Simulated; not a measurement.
## Two states of CaCrF6

```yaml
crystal:
  lattice:
    - [2.71832, 4.66911, 0.05031]
    - [-2.83008, 4.73364, 0.08259]
    - [0.00872, -3.06641, 4.88241]
  atoms:
    - { symbol: Cr, position: [0.99902, 0.99046, 0.98346] }
    - { symbol: Ca, position: [0.49043, 0.48032, 0.47858] }
    - { symbol: F, position: [0.22948, 0.62089, 0.78485] }
    - { symbol: F, position: [0.90528, 0.24015, 0.77188] }
    - { symbol: F, position: [0.61505, 0.91309, 0.74651] }
    - { symbol: F, position: [0.79136, 0.37973, 0.23204] }
    - { symbol: F, position: [0.05433, 0.80315, 0.22093] }
    - { symbol: F, position: [0.36823, 0.06688, 0.21562] }
```

Level: r2SCAN, with U_eff = 1.13 eV on Cr d (atomic projectors); 500 eV; 4×4×4 (shifted by 0, 0, 0.5 steps) mesh; fermi-dirac occupations (width 0.0368 eV); the program, fixed geometry.

State A: Cr1 up (collinear spin). State B: no moments (no spin polarisation).

Question: Compare the two self-consistent states.

Answer: State A is lower by 264.5 meV an atom at zero smearing; in free energy at this smearing B lies +259.3 meV an atom from A.

```json
{"state": "A", "free energy (meV/atom)": "0.0", "largest moment in a small sphere (μB)": "1.84", "net moment (μB/cell)": "2.00", "gap on mesh (eV)": "0.77", "pressure (GPa)": "-14.1", "largest force (eV/Å)": "2.25"}
{"state": "B", "free energy (meV/atom)": "259.3", "largest moment in a small sphere (μB)": "0.00", "net moment (μB/cell)": "0.00", "gap on mesh (eV)": "metal", "pressure (GPa)": "-14.8", "largest force (eV/Å)": "2.38"}
```

Origin: a strained cell with displaced atoms, so it need not be a known compound. Caveats: an odd or shifted mesh can miss the band edges, so this level's true gap may be smaller; atoms or cell far from equilibrium; the stability of the state was not judged; the Fermi level lies in a narrow band between gaps, which spin or distortion may split; the k mesh is coarse if the cell is a metal.

Cost: of two timed runs behind this (inputs of 8 atoms), the shorter took 1.9 min of wall time and the longer 5.7 min, on one thread (processor not recorded). The program was a development build.
